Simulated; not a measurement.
## AlAs (wurtzite) under strain

AlAs built on the wurtzite prototype, relaxed with r2SCAN. It is hexagonal, P6_3mc (No. 186); conventional cell a = 4.007 Å, c = 6.584 Å, 22.89 Å³ an atom. Al has 4 As at 2.46–2.47 Å; As has 4 Al at 2.46–2.47 Å.

The axes x, y and z are those of this cell:
```
Al As
1.0
     4.00698    0.00000    0.00000
    -2.00349    3.47015    0.00000
     0.00000    0.00000    6.58414
Al As
2 2
Direct
  0.33333 0.66667 0.00026
  0.66667 0.33333 0.50026
  0.33333 0.66667 0.37474
  0.66667 0.33333 0.87474
```

Unstrained: With PBE the valence top lies at Γ and the conduction bottom at k = (0, -1/2, 0.372), 1.713 eV higher; the smallest vertical gap, at Γ, is 1.777 eV. r2SCAN gives an indirect gap of 2.128 eV, from Γ to k = (0, -1/2, 0.372); the least direct gap is 2.287 eV at Γ. A second conduction valley, at M, lies only 4 meV higher, so their order isn't settled. With HSE06 the valence top lies at Γ and the conduction bottom at k = (0, -1/2, 0.372), 2.397 eV higher; the smallest vertical gap, at Γ, is 2.525 eV. A second conduction valley, at M, lies only 9 meV higher, so their order isn't settled. Meshes: PBE 12×12×4, r2SCAN 12×12×4, HSE06 6×6×4. Strains are changes of length per length, and xy shears are angles. After each strain the atoms were relaxed again with r2SCAN within the symmetry that the strain leaves, so tilts or polar shifts that break it weren't tested; points keep the names that they have in the unstrained zone. These are computed values for a spin-unpolarised cell that may be hypothetical; none is a measurement.

Changes of the least gap in eV (an overlap counts as a negative gap):
```json
{"strain": "uniaxial +5.0 % along x", "volume change (%)": "+5.0", "space group": "Cmc2_1", "PBE": "-0.427", "r2SCAN": "–", "HSE06": "–", "energy rise, r2SCAN (meV/atom)": "–"}
{"strain": "isotropic -5.0 % on every length", "volume change (%)": "-14.3", "space group": "P6_3mc", "PBE": "-0.086", "r2SCAN": "-0.092", "HSE06": "-0.107", "energy rise, r2SCAN (meV/atom)": "143.2"}
{"strain": "isotropic -1.5 % on every length", "volume change (%)": "-4.4", "space group": "P6_3mc", "PBE": "+0.012", "r2SCAN": "-0.015", "HSE06": "-0.017", "energy rise, r2SCAN (meV/atom)": "11.5"}
{"strain": "xy shear, engineering strain (angle) +1.5 %", "volume change (%)": "0.0", "space group": "P2_1", "PBE": "-0.094", "r2SCAN": "-0.139", "HSE06": "-0.133", "energy rise, r2SCAN (meV/atom)": "0.7"}
```

Uniaxial +5.0 % along x, other directions held. PBE: the gap goes from 1.713 to 1.286 eV (-0.427 eV); it turns from indirect (Γ → (0, -1/2, 0.372)) to direct (Γ); with PBE the top three valence levels at Γ, grouped 2+1 from the top over 127 meV, become 1+1+1 over 224 meV. Stress change with PBE, compression positive: xx -5.96, yy -2.31, zz -1.64 GPa.

Isotropic -5.0 % on every length. HSE06: the gap goes from 2.397 to 2.290 eV (-0.107 eV); the edges go from Γ → (0, -1/2, 0.372) to Γ → M; with r2SCAN the top three valence levels at Γ, grouped 2+1 from the top over 129 meV, become 2+1 over 165 meV. Stress change with r2SCAN, compression positive: xx +15.90, yy +15.90, zz +16.32 GPa.

Isotropic -1.5 % on every length. HSE06: the gap goes from 2.397 to 2.380 eV (-0.017 eV); the edges go from Γ → (0, -1/2, 0.372) to Γ → M; with r2SCAN the top three valence levels at Γ, grouped 2+1 from the top over 129 meV, become 2+1 over 139 meV. Stress change with r2SCAN, compression positive: xx +3.76, yy +3.76, zz +3.83 GPa.

Xy shear, engineering strain (angle) +1.5 %. HSE06: the gap goes from 2.397 to 2.264 eV (-0.133 eV); the M points, equivalent before, split by 190 meV, and the conduction bottom lies at those like (1/2, 1/2, 0); the edges go from Γ → (0, -1/2, 0.372) to Γ → M; with r2SCAN the top three valence levels at Γ, grouped 2+1 from the top over 129 meV, become 1+1+1 over 177 meV. Stress change with r2SCAN, compression positive: xx -0.01, yy +0.02, zz -0.01, xy -0.67 GPa.

The runs are scalar-relativistic, without spin-orbit coupling.

Where an edge lies off the special points, it is a point of the mesh or the k point where a search put PBE's edge or least direct gap, reused for the other functionals, whose own edges may lie a little apart.

Coordinates of k points refer to the reciprocal vectors of the primitive cell of the runs.

The meshes of the hybrids are coarse, so their gaps aren't converged to the digits shown.

The splittings at Γ are without spin-orbit coupling, which regroups them where it is of like size or larger.

Wall times with 4 atoms in the input: PBE single point (5 runs), 3.1 to 12 s each; r2SCAN single point (4 runs), 7 to 35 s each; HSE06 single point (4 runs), 65 s to 2.1 min each. They ran on 4 threads of Arm Neoverse V1. Launch command: `dft run input.yaml --threads 4 --pin off --max-ram 4608MiB --backend cpu --events-out ev --progress --plain --runs-dir out`. Each time covers all that its run computed. The hosts were shared, and the program was a development build.
